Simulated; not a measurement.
This input for ReO3-type ScF3 was spoiled on purpose:

```yaml
crystal:
  lattice:
    - [4.0630640146, 0.0, 0.0]
    - [0.0, 4.0630640146, 0.0]
    - [0.0, 0.0, 4.0630640146]
  atoms:
    - { symbol: Sc, position: [0.0, 0.0, 0.0] }
    - { symbol: F, position: [0.5, 0.0, 0.0] }
    - { symbol: F, position: [0.0, 0.0, 0.5] }
    - { symbol: F, position: [0.0, 0.5, 0.0] }
basis:
  ecutwfc: 420
  ecutrho_ratio: 4
kpoints:
  mp_grid: { grid: [8, 8, 8] }
hamiltonian:
  xc: pbe
scf:
  occupations: { method: gaussian, width: 0.05 }
  max_iter: 1
output:
  forces: true
  stress: true
```

Launched as:
```sh
dft run input.yaml --threads 4 --pin off --max-ram 7168MiB --backend cpu --events-out ev --progress --plain --runs-dir out
```

Question: What is wrong with it?

Answer: Too few SCF iterations. Against the sound input: scf.max_iter: 1.

What the program printed:

```
SCF iter   1: F=—  HF=-4568.462536 eV  |F-HF|=—  |Δ(HF+E_count)|=         —  Δρ=5.00e-4  dr2=5.15e-5
```

```
Error: did not converge after 1 iterations: dr2 = 5.15e-5 (threshold 1.00e-7), under the density mixer `msr1`, which `scf.mixing.algorithm: auto` chose by the deck's other keys (type `scf.mixing.algorithm: msr1` to keep it); raise `scf.max_iter`, which need not help a stalled SCF, or adjust the mixing (`scf.mixing`) or, under a smearing, its width (`scf.occupations.width`, in either direction: another width is another result); this SCF holds its density and magnetisation to the symmetry operations that it keeps, and cannot end on a state that breaks one of them: if the state sought breaks one, re-run with `crystal.symmetry.detect: false`, without `crystal.symmetry.time_reversal: true`, on a non-collinear deck whose state breaks time reversal, with `crystal.symmetry.time_reversal: false` beside it (there exact exchange or a DFT+U term alone can polarise the run; a magnetic state wants starting …
```

The run ended without convergence. Run time: 0.28 s on 4 threads of Arm Neoverse V2, with other jobs on the host, peak memory 0.33 GiB. The run before the change (PBE, 420 eV, 8×8×8 mesh) gave:

| run | P (GPa) | gap on the mesh (eV) | cell moment (μB) | largest force component (eV/Å) |
| --- | --- | --- | --- | --- |
| sound | 0.0 | 6.14 | – | 0.000 |

The start was a prototype's sites filled with these elements; the Crystallography Open Database holds the compound in this structure. The ideal cubic cell shuts out tilts of the octahedra, which such structures often take.

Of that run: Kohn–Sham gaps of semilocal functionals lie under measured ones, often by a third or more.
